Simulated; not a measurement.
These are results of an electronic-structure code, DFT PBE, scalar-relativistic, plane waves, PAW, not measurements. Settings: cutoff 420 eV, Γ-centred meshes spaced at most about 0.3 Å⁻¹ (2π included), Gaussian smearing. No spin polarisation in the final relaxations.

All energies are static (0 K, no zero-point motion). All come from trial cells, and lower structures may exist.

Task: Order these relaxed structures of Sc₅AlN₆ by energy, lowest first, with the energy over the lowest of them.
A.

```
CELL_PARAMETERS angstrom
3.16046 0.00000 0.00000
0.00000 3.16046 0.00000
0.00000 0.00000 13.29432
ATOMIC_POSITIONS crystal
Sc 0.00000 0.00000 0.65877
Sc 0.00000 0.00000 0.34123
Sc 0.50000 0.50000 0.17060
Sc 0.00000 0.00000 0.00000
Sc 0.50000 0.50000 0.82940
Al 0.50000 0.50000 0.50000
N 0.00000 0.00000 0.50000
N 0.50000 0.50000 0.34409
N 0.00000 0.00000 0.16994
N 0.50000 0.50000 0.00000
N 0.00000 0.00000 0.83006
N 0.50000 0.50000 0.65591
```

B.

```
CELL_PARAMETERS angstrom
3.14712 0.00000 0.00000
-1.57356 2.72549 0.00000
0.00000 0.00000 15.36179
ATOMIC_POSITIONS crystal
Sc 0.33333 0.66667 0.82948
Sc 0.66667 0.33333 0.65874
Sc 0.33333 0.66667 0.34126
Sc 0.66667 0.33333 0.17052
Sc 0.00000 0.00000 0.00000
Al 0.00000 0.00000 0.50000
N 0.00000 0.00000 0.74416
N 0.33333 0.66667 0.57368
N 0.66667 0.33333 0.42632
N 0.00000 0.00000 0.25584
N 0.33333 0.66667 0.08527
N 0.66667 0.33333 0.91473
```

Result: B (0 meV/atom), A (22 meV/atom). Forms: B Sc and Al ordered on rock salt sites, P-3m1; A Sc and Al ordered on rock salt sites, P4/mmm. Counting N atoms around Al and Sc (those within 1.25 times the shortest such distance or 1.15 times the sum of covalent radii, 1.27 where that leaves under three): B has Sc 6, Al 6; A has Sc 6, Al 6.

With atoms moved at random, P-3m1 came back. Other cells relaxed within their symmetry can be saddle points. Some candidate types were left out of the draw beforehand, so a known form may be missing.

Of two of the runs behind this (PBE cell relaxation; inputs of 12 atoms), the shorter took 4.3 min of wall time and the longer 6.5 min, on one thread of Intel Xeon at 2.5 GHz (Skylake/Cascade Lake). Launch command: `dft run input.yaml --threads 1 --pin off --max-ram 2560MiB --backend cpu --events-out ev --progress --plain --runs-dir out`. The hosts were shared with other jobs. The program was a development build.
